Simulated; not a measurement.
# AlNi: a slab and its surfaces, (110), 3 layers

What do the surfaces of AlNi (110), 3 layers cost, and how tightly do they hold an electron? The runs shown use LAPW. Companion runs by PAW are cited. Its runs: bulk in the slab's orientation (LAPW); the reference run (LAPW); atoms relaxed (LAPW); no images along the normal (LAPW).

Program: an electronic-structure code. Level of theory: DFT, PBE, all-electron LAPW, scalar-relativistic. These are calculated values, not measurements.

### Step 1. Starting point

It takes space group Pm-3m (No. 221, cubic). The conventional cell has a = 2.894 Å, b = 2.894 Å, c = 2.894 Å, α = 90.00°, β = 90.00°, γ = 90.00°. Ni (site symmetry m-3m) has 8 Al at 2.51 Å as nearest neighbours. Al (site symmetry m-3m) is surrounded by 8 Ni at 2.51 Å.

Structure file:

```cif
data_structure
_symmetry_space_group_name_H-M 'Pm-3m'
_symmetry_Int_Tables_number 221
_cell_length_a 2.8936
_cell_length_b 2.8936
_cell_length_c 2.8936
_cell_angle_alpha 90.000
_cell_angle_beta 90.000
_cell_angle_gamma 90.000
_cell_volume 24.23
loop_
_atom_site_label
_atom_site_type_symbol
_atom_site_symmetry_multiplicity
_atom_site_Wyckoff_symbol
_atom_site_fract_x
_atom_site_fract_y
_atom_site_fract_z
_atom_site_occupancy
Ni1 Ni 1 a 0.00000 0.00000 0.00000 1
Al1 Al 1 b 0.50000 0.50000 0.50000 1
```

The file gives the conventional cell by its symmetry; the runs use the cell typed in the input.

Atoms are numbered in the order of the input: Ni1, Ni2, Al3, Al4.

### Step 2. Bulk in the slab's orientation, LAPW

input.yaml

```yaml
crystal:
  lattice:
    - [0.0, 0.0, 2.8935740684]
    - [2.8935740684, -2.8935740684, 0.0]
    - [2.8935740684, 2.8935740684, 0.0]
  atoms:
    - { symbol: Ni, position: [0.0, 0.0, 0.0] }
    - { symbol: Ni, position: [0.0, 0.5, 0.5] }
    - { symbol: Al, position: [0.5, 0.5, 0.0] }
    - { symbol: Al, position: [0.5, 0.0, 0.5] }
kpoints:
  mp_grid: { grid: [13, 9, 9] }
scf:
  occupations: { method: fermi_dirac, width: 0.1 }
hamiltonian:
  xc: pbe
  pseudopotentials: { kind: all_electron, lapw: { basis_error: 0.001 } }
output:
  forces: true
  stress: true
  eigenvalues: true
```

Launch:

```console
$ dft run input.yaml --threads 3 --pin off --max-ram 9216MiB --backend cpu --events-out ev --progress --plain --runs-dir out
```

After this run come: Slab as cut, LAPW; Atoms relaxed, LAPW; No images along the normal, LAPW.

Q: Predict the outcome of this session. Wanted: surface energy; work function; outer layer spacing (for each run or level that gives them).

The runs gave:

```
                      quantity          value
surface energy (LAPW, relaxed)      1.56 J/m²
 work function (LAPW, relaxed)        4.73 eV
    outer layer spacing (LAPW)  2.05 → 2.13 Å
 surface energy (PAW, relaxed)      1.56 J/m²
  work function (PAW, relaxed)        4.73 eV
     outer layer spacing (PAW)  2.05 → 2.13 Å
```

**Reading.** By LAPW the surface costs 1.64 J/m² as cut and 1.56 J/m² relaxed. The outermost spacing changes by +3.9 % (LAPW). The outermost spacing changes by +3.9 % (PAW). Thickness wasn't converged, and no reconstruction was sought. Spin polarisation is left out here, though a magnetic state may lie well lower.

**Sources of the measured values.**

The values below are compiled ones for bulk nickel aluminide in the ordered CsCl-type (B2) structure, space group Pm-3m. This phase exists over a range of several atomic per cent about the equiatomic composition, and its cell size and density vary with the nickel content, so the figures are not fine tests of a calculation on stoichiometric NiAl.

Measurements of the cubic cell give a = 2.881 Å [5] and, to fewer figures, 2.88 Å [6]. A third value, 2.865 Å [4], is old and clearly too small for stoichiometric NiAl; 2.881 Å also lies slightly below the modern stoichiometric value.

Density determinations give 5.85 g/cm³ [3], 5.86 g/cm³ [7] and 5.9 g/cm³ [8]. An ideal stoichiometric crystal with the usual cell would have a density of about 5.9 g/cm³.

Elastic measurements give a Young's modulus of 184 GPa at room temperature [2], and the same figure is listed for 20 °C [3]; the two entries may go back to one measurement. An elastic modulus of 293 GPa [1] is unusual, being about half as large again as the accepted polycrystalline value of roughly 190 GPa. Single crystals of NiAl are strongly anisotropic, so a calculated modulus should be averaged over orientations before it is compared with 184 GPa. Thermal softening places the room-temperature modulus somewhat below that of the static lattice.

Sources

[1] a printed reference work, on brazing of ceramics and intermetallic compounds
[2] a printed reference work, on mechanical alloying synthesis of intermetallic compounds
[3] a printed reference work, on stiffness and oxidation resistance of intermetallic compounds
[4] a printed reference work, on lattice parameters of common binary compounds
[5] a printed reference work, on crystal structures of wurtzite, nickel arsenide, caesium chloride compounds
[6] a printed reference work, on crystal lattice parameters listed by structure type
[7] a printed reference work, on refractory metal alloys and structural intermetallic compounds
[8] a printed reference work, on intermetallics and metal matrix composite materials

Time and hardware: 9 timed runs behind this (inputs of 2 to 6 atoms) took 2 to 94 s of wall time each (median 18 s), on 3 threads of Intel Xeon Platinum 8488C (Sapphire Rapids). The hosts were shared, and the program was a development build.
